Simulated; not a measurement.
The calculation used DFT PBE, scalar-relativistic, plane waves, PAW, and for the lanthanide a 4f-in-core norm-conserving potential. Settings: cutoff 690 eV, Γ-centred meshes spaced at most about 0.3 Å⁻¹, and about 0.25 Å⁻¹ or finer for metals (2π included), Gaussian smearing. No spin polarisation.

These are static total energies at zero pressure.

Problem. Which of these relaxed structures of SmHg3O is the lowest in energy?
A.

```
Sm Hg O
1.0
     4.89248    0.00000    0.00000
     0.00000    4.89248    0.00000
     0.00000    0.00000    4.89248
Sm Hg O
1 3 1
Direct
  0.50000 0.50000 0.50000
  0.50000 0.00000 0.00000
  0.00000 0.50000 0.00000
  0.00000 0.00000 0.50000
  0.00000 0.00000 0.00000
```

B.

```
Sm Hg O
1.0
     5.15876    0.00000    0.00000
    -2.57938    4.46761    0.00000
     0.00000    0.00000    7.39862
Sm Hg O
1 3 1
Direct
  0.00000 0.00000 0.10561
  0.00000 0.00000 0.54162
  0.33333 0.66667 0.29250
  0.66667 0.33333 0.29250
  0.00000 0.00000 0.83812
```

Solution. B. The other, A, lies 0.69 eV/atom higher. Forms: B P6mm; A antiperovskite type, Pm-3m. Counting Hg or Sm atoms around O (for each partner element, those within 1.25 times its shortest distance or 1.15 times the sum of covalent radii, where it is the nearest in units of that sum or under 1.3; a plus sign parts groups by distance over the sum of covalent radii; the shortest distance is added where it exceeds 1.18 times the sum of covalent radii): B has O 1+1; A has O 6 from 2.4 Å. Both come from invented guesses.

These runs have no spin–orbit coupling, which can matter for Hg. Cells relaxed within their symmetry can be saddle points. Some candidate types were left out of the draw beforehand, so a known form may be missing.

The lanthanide is trivalent by construction, without f bands, f moments or other valences.
